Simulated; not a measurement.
WS2 (bilayer, stacking AB'): the band gap by level of theory

All numbers come from an electronic-structure code. Note: simulated data, non-magnetic, for a generated structure that need not be the stable one.

Structure: a WS2 bilayer, stacking AB', at its r2SCAN+rVV10 minimum. In-plane lattice: a = 3.169 Å, b = 3.169 Å, γ = 120.0°; thickness between the outer nuclei 9.95 Å. W is surrounded by 6 S at 2.41 Å; S is surrounded by 3 W at 2.41 Å.

Relaxed lattice by functional, symmetry kept:

| functional | k mesh | a (Å) | thickness (Å) |
| --- | --- | --- | --- |
| r2SCAN+rVV10 | 12×12×1 | 3.169 | 9.95 |
| PBE-D4 | 12×12×1 | 3.156 | 9.82 |

On this one geometry the levels give:
```tsv
level	k mesh	gap (eV)	kind	edges	least direct gap (eV)	rough cost
LDA	12×12×1	1.61	indirect	Γ → K	1.83	9 core-seconds
PBE	12×12×1	1.64	indirect	Γ → K	1.85	12 core-seconds
PBE+SOC	12×12×1	1.58	indirect	Γ → K	1.60	60 core-seconds
r2SCAN	12×12×1	1.74	indirect	Γ → K	1.98	20 core-seconds
r2SCANh	6×6×1	2.20	indirect	Γ → K	2.42	14 core-minutes
HSE06	6×6×1	2.15	indirect	Γ → K	2.35	5 core-minutes
PBE0	6×6×1	2.82	indirect	Γ → K	3.01	4 core-minutes
```
PBE: smearing of 0.02 eV; the others have fixed occupations.
Wave cutoffs: 420 eV, 500 eV (r2SCAN, r2SCANh).
Costs come from shared machines and give only the order; PBE's includes the band path. The runs had 4 threads of AMD EPYC 9R45 96-Core Processor (Zen 5), with other jobs on the host.

The HSE06 gap is indirect, 2.15 eV (Γ to K), below the direct gap of 2.35 eV at K. Spin-orbit coupling changes the PBE gap by -0.06 eV, to 1.58 eV.

r2SCAN covers 19 % of the step from PBE to HSE06, while HSE06 needs about 14 times r2SCAN's cost (on a coarser mesh). For gaps to 0.1 eV, spin-orbit coupling (up to 0.26 eV here) has to be included. Direct and least gap lie within 0.04 eV at some levels, so the kind of gap isn't settled.

Only the levels marked +SOC include spin-orbit coupling.

The meshes of the hybrids are coarse, so their gaps aren't converged to the digits shown.
